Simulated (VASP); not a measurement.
Input and output of a VASP LDA single-point calculation on SiO$_{2}$ (distorted rutile)

INCAR

```
LREAL = .FALSE.
SIGMA = 0.02
EDIFF = 1E-7
IBRION = -1
LCHARG = .FALSE.
ISMEAR = -1
PREC = Accurate
LWAVE = .FALSE.
LASPH = .TRUE.
NBANDS = 25
GGA = CA
ENCUT = 520
NSW = 0
NELM = 120
ISIF = 2
```

KPOINTS

```
KPOINTS created by Atomic Simulation Environment
0
Gamma
6 6 8
0 0 0
```

POSCAR

```
Si O
 1.0000000000000000
     4.3648999999999996    0.0005000000000000    0.0525000000000000
     0.0005000000000000    4.2760999999999996    0.1058000000000000
     0.0335000000000000    0.0675000000000000    2.7288999999999999
 Si  O
   2   4
Cartesian
  0.0754591400000000  4.2708888199999997  2.7979508599999998
  2.0569866699999997  2.2375568699999997  1.4647768299999999
  1.2811730600000000  1.3328682599999999  2.5649709900000000
  0.8297011499999999  3.3675982299999996  1.5128802799999999
  3.5312170199999997  0.7324972599999999  1.5472513600000000
  3.1263177299999998  3.0972848899999996  2.7644262799999999
```

VASP ran with the recommended LDA PAW datasets (32 valence electrons in the cell).

Command

```
mpirun -np 1 vasp_std
```

From OUTCAR

```
k-points           NKPTS =    148   k-points in BZ     NKDIM =    148   number of bands    NBANDS=     25

   NELECT =      32.0000    total number of electrons

   dimension x,y,z NGX =    32 NGY =   32 NGZ =   20
   dimension x,y,z NGXF=    64 NGYF=   64 NGZF=   40

  energy-cutoff  :      520.00
  volume of cell :       50.90
      direct lattice vectors                 reciprocal lattice vectors
     4.364900000  0.000500000  0.052500000     0.229134163  0.000042830 -0.002813912
     0.000500000  4.276100000  0.105800000     0.000042819  0.234001172 -0.005788601
     0.033500000  0.067500000  2.728900000    -0.004409863 -0.009073096  0.366726580

 k-points in reciprocal lattice and weights: KPOINTS created by Atomic Simulation Env
   0.00000000  0.00000000  0.00000000       0.003
   0.16666667  0.00000000 -0.00000000       0.007
   0.33333333  0.00000000  0.00000000       0.007
   0.50000000  0.00000000 -0.00000000       0.003
  -0.00000000  0.16666667  0.00000000       0.007
   0.16666667  0.16666667  0.00000000       0.007
   0.33333333  0.16666667  0.00000000       0.007
   0.50000000  0.16666667 -0.00000000       0.007
   ...

 E-fermi :   7.9835

 k-point     1 :       0.0000    0.0000    0.0000
  band No.  band energies     occupation
      1     -15.0556      2.00000
      2     -11.9542      2.00000
      3     -11.5487      2.00000
      4     -10.2839      2.00000
      5      -4.0085      2.00000
      6      -0.2463      2.00000
      7       0.5528      2.00000
      8       1.2831      2.00000
      9       1.7077      2.00000
     10       2.6104      2.00000
     11       3.7295      2.00000
     12       4.2815      2.00000
     13       5.2176      2.00000
     14       5.7220      2.00000
     15       6.0917      2.00000
     16       7.5155      2.00000
     17      10.4188      0.00000
     18      12.6813      0.00000
     19      14.0812      0.00000
     20      14.5901      0.00000
     21      16.7982      0.00000
     22      17.8098      0.00000
     23      19.0187      0.00000
     24      20.1615      0.00000
     25      20.9493      0.00000

 k-point     2 :       0.1667    0.0000   -0.0000
  band No.  band energies     occupation
      1     -14.9550      2.00000
      2     -12.1412      2.00000
      3     -11.6464      2.00000
      4     -10.1771      2.00000
      5      -3.8135      2.00000
      6      -0.4378      2.00000
      7       0.4916      2.00000
      8       1.5116      2.00000
      9       1.7850      2.00000
     10       2.8154      2.00000
     11       3.7848      2.00000
     12       4.1940      2.00000
     13       5.1159      2.00000
     14       5.3980      2.00000
     15       5.9323      2.00000
     16       7.3769      2.00000
     17      10.8349      0.00000
     18      12.8095      0.00000
     19      14.1800      0.00000
     20      14.7165      0.00000
     21      17.0487      0.00000
     22      17.9444      0.00000
     23      18.5172      0.00000
     24      19.7455      0.00000
     25      20.6937      0.00000

 k-point     3 :       0.3333    0.0000    0.0000
  band No.  band energies     occupation
      1     -14.7024      2.00000
      2     -12.6644      2.00000
      3     -11.6337      2.00000
      4     -10.0743      2.00000
      5      -3.3217      2.00000
      6      -1.1305      2.00000
      7       0.9144      2.00000
      8       1.7951      2.00000
      9       2.1395      2.00000
     10       2.9846      2.00000
     11       3.7570      2.00000
     12       4.1720      2.00000
     13       4.2793      2.00000
     14       5.3355      2.00000
     15       5.6079      2.00000
     16       7.1332      2.00000
     17      11.6446      0.00000
     18      13.0253      0.00000
     19      14.4860      0.00000
     20      15.0900      0.00000
     21      17.2252      0.00000
     22      17.4974      0.00000
     23      18.2741      0.00000
     24      19.4493      0.00000
     25      20.0741      0.00000

 k-point     4 :       0.5000    0.0000   -0.0000
  band No.  band energies     occupation
      1     -14.5273      2.00000
      2     -12.9664      2.00000
      3     -11.6047      2.00000
      4     -10.0541      2.00000
      5      -2.9417      2.00000
      6      -1.6174      2.00000
      7       1.4362      2.00000
      8       1.9745      2.00000
      9       2.0676      2.00000
     10       3.1424      2.00000
     11       3.5076      2.00000
     12       3.8177      2.00000
     13       4.3517      2.00000
     14       5.2386      2.00000
     15       5.4458      2.00000
     16       7.0350      2.00000
     17      12.1221      0.00000
     18      13.0504      0.00000
     19      14.7627      0.00000
     20      15.3631      0.00000
     21      16.7847      0.00000
     22      17.2240      0.00000
     23      18.4135      0.00000
     24      19.5758      0.00000
     25      19.7557      0.00000

 k-point     5 :      -0.0000    0.1667    0.0000
  band No.  band energies     occupation
      1     -14.9345      2.00000
      2     -12.2769      2.00000
      3     -11.4801      2.00000
      4     -10.2458      2.00000
      5      -3.8030      2.00000
      6      -0.3919      2.00000
      7       0.4046      2.00000
      8       1.5565      2.00000
      9       1.7936      2.00000
     10       2.8471      2.00000
     11       3.6461      2.00000
     12       4.3283      2.00000
     13       5.2003      2.00000
     14       5.4511      2.00000
     15       5.8800      2.00000
     16       7.2210      2.00000
     17      10.8567      0.00000
     18      12.8037      0.00000
     19      14.1784      0.00000
     20      14.6832      0.00000
     21      17.0605      0.00000
     22      18.0624      0.00000
     23      18.5654      0.00000
     24      19.4016      0.00000
     25      21.1851      0.00000

 k-point     6 :       0.1667    0.1667    0.0000
  band No.  band energies     occupation
      1     -14.8360      2.00000
      2     -12.3276      2.00000
      3     -11.7002      2.00000
      4     -10.1617      2.00000
      5      -3.6143      2.00000
      6      -0.6081      2.00000
      7       0.6030      2.00000
      8       1.7070      2.00000
      9       1.9596      2.00000
     10       2.7699      2.00000
     11       3.7481      2.00000
     12       4.1999      2.00000
     13       4.9245      2.00000
     14       5.3181      2.00000
     15       5.8379      2.00000
     16       7.0579      2.00000
     17      11.1335      0.00000
     18      12.9827      0.00000
     19      14.1737      0.00000
     20      14.9095      0.00000
     21      17.2041      0.00000
     22      18.0730      0.00000
     23      18.5299      0.00000
     24      19.0951      0.00000
     25      20.9256      0.00000

 k-point     7 :       0.3333    0.1667    0.0000
  band No.  band energies     occupation
      1     -14.5913      2.00000
      2     -12.6788      2.00000
      3     -11.7804      2.00000
      4     -10.1718      2.00000
      5      -3.0831      2.00000
      6      -1.0417      2.00000
      7       0.9985      2.00000
      8       1.8278      2.00000
      9       2.2547      2.00000
     10       2.8660      2.00000
     11       3.7445      2.00000
     12       4.1118      2.00000
     13       4.1952      2.00000
     14       5.2451      2.00000
     15       5.5676      2.00000
     16       6.8628      2.00000
     17      11.6900      0.00000
     18      13.1989      0.00000
     19      14.5355      0.00000
     20      15.2732      0.00000
     21      17.1565      0.00000
     22      17.7310      0.00000
     23      18.5123      0.00000
     24      19.2691      0.00000
     25      20.2767      0.00000

 k-point     8 :       0.5000    0.1667   -0.0000
  band No.  band energies     occupation
      1     -14.4245      2.00000
      2     -12.9432      2.00000
      3     -11.7244      2.00000
      4     -10.2368      2.00000
      5      -2.6485      2.00000
      6      -1.4014      2.00000
      7       1.3217      2.00000
      8       1.9882      2.00000
      9       2.0369      2.00000
     10       3.1088      2.00000
     11       3.5590      2.00000
     12       3.9112      2.00000
     13       4.2658      2.00000
     14       5.0206      2.00000
     15       5.4094      2.00000
     16       6.8333      2.00000
     17      12.0989      0.00000
     18      13.1082      0.00000
     19      14.9039      0.00000
     20      15.4728      0.00000
     21      16.9434      0.00000
     22      17.4185      0.00000
     23      18.6311      0.00000
     24      19.7052      0.00000
     25      19.8194      0.00000

 ...

  Total       -6.0521483     -1.8522361     -4.7602312     -2.0346796     -4.1851934     -0.8728785
  in kB     -190.5199192    -58.3078690   -149.8507317    -64.0511388   -131.7487051    -27.4779681
  external PRESSURE =    -132.8928400 kB  Pullay stress =       0.0000000 kB

 POSITION                                       TOTAL-FORCE (eV/Angst)
 -----------------------------------------------------------------------------------
      0.07546      4.27089      2.79795        -2.245176      1.518962      1.649590
      2.05699      2.23756      1.46478         4.832246     -0.344290     -1.694439
      1.28117      1.33287      2.56497         0.581524     -0.632007      3.551675
      0.82970      3.36760      1.51288         0.218738      1.539789     -2.147167
      3.53122      0.73250      1.54725         0.271824      1.550332     -3.258459
      3.12632      3.09728      2.76443        -3.659155     -3.632786      1.898802
 -----------------------------------------------------------------------------------
    total drift:                                0.000158      0.000269      0.000046

  FREE ENERGIE OF THE ION-ELECTRON SYSTEM (eV)
  ---------------------------------------------------
  free  energy   TOTEN  =       -49.7671558840 eV

  energy  without entropy=      -49.7671558840  energy(sigma->0) =      -49.76715588
```

- gap between bands v and c on the k mesh: 2.90 eV
- least direct gap on the k mesh: 2.90 eV
- pressure: -13.3 GPa
- largest force: 5.49 eV/Å

Band v is the last that the valence electrons fill when counted band by band, and c is the next.

The run took about 91 s on one core of a shared host (Intel Xeon Platinum 8488C) and held 0.24 GiB at most.
